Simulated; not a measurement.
MgGeP2, ordered on the zincblende lattice (I-42d) with 8 atoms a cell, relaxed with r2SCAN. Space group I-42d (No. 122), tetragonal; a = 5.761 Å, c = 10.630 Å in the conventional setting, 22.05 Å³ an atom. Mg has 4 P at 2.54 Å; P has 2 Ge at 2.33 Å and 2 Mg at 2.54 Å; Ge has 4 P at 2.33 Å.

```cif
data_structure
_symmetry_space_group_name_H-M 'I-42d'
_symmetry_Int_Tables_number 122
_cell_length_a 5.7612
_cell_length_b 5.7612
_cell_length_c 10.6299
_cell_angle_alpha 90.000
_cell_angle_beta 90.000
_cell_angle_gamma 90.000
_cell_volume 352.82
loop_
_atom_site_label
_atom_site_type_symbol
_atom_site_symmetry_multiplicity
_atom_site_Wyckoff_symbol
_atom_site_fract_x
_atom_site_fract_y
_atom_site_fract_z
_atom_site_occupancy
Mg1 Mg 4 a 0.00000 0.00000 0.00000 1
P1 P 8 d 0.28035 0.25000 0.12500 1
Ge1 Ge 4 b 0.50000 0.50000 0.00000 1
```

3 runs of a PAW code on this cell differ in the functional (and in the settings that go with it). Levels are in eV from each run's valence top; v1 is the last filled band, c1 the first empty one.

Run A, mean stress 0.0 GPa (compression positive):
```tsv
point	v5	v3	v1	c1	c2	c3
Γ	-1.90	-0.22	0.00	1.74	2.28	2.51
X	-1.72	-0.96	-0.50	2.02	2.02	3.84
P	-2.12	-0.86	-0.84	2.34	2.34	3.66
N	-2.65	-1.19	-0.62	2.86	2.87	3.62
```

Run B, mean stress -0.1 GPa (compression positive):
```tsv
point	v5	v3	v1	c1	c2	c3
Γ	-2.03	-0.23	0.00	2.12	2.67	2.95
X	-1.78	-1.03	-0.56	2.47	2.47	4.29
P	-2.20	-0.93	-0.91	2.81	2.81	4.08
N	-2.77	-1.29	-0.68	3.38	3.40	4.15
```

Run C, mean stress -0.2 GPa (compression positive):
```tsv
point	v5	v3	v1	c1	c2	c3
Γ	-2.07	-0.23	0.00	2.77	3.31	3.62
X	-1.81	-1.06	-0.58	3.12	3.12	4.97
P	-2.25	-0.96	-0.94	3.48	3.48	4.76
N	-2.83	-1.32	-0.72	4.06	4.09	4.84
```

Question: Match the runs to r2SCAN, HSE06, PBE0.

Answer: A is r2SCAN, B is HSE06, C is PBE0. In order of the gap: r2SCAN 1.74, HSE06 2.12, PBE0 2.77 eV.

The cell comes from a prototype generator: it can be a known phase or a hypothetical one. Spin polarisation is off.

Spin-orbit coupling is left out.

The program warns that its thresholds are loose for a hybrid's stress.

The meshes of the hybrids are coarse, so their gaps aren't converged to the digits shown.
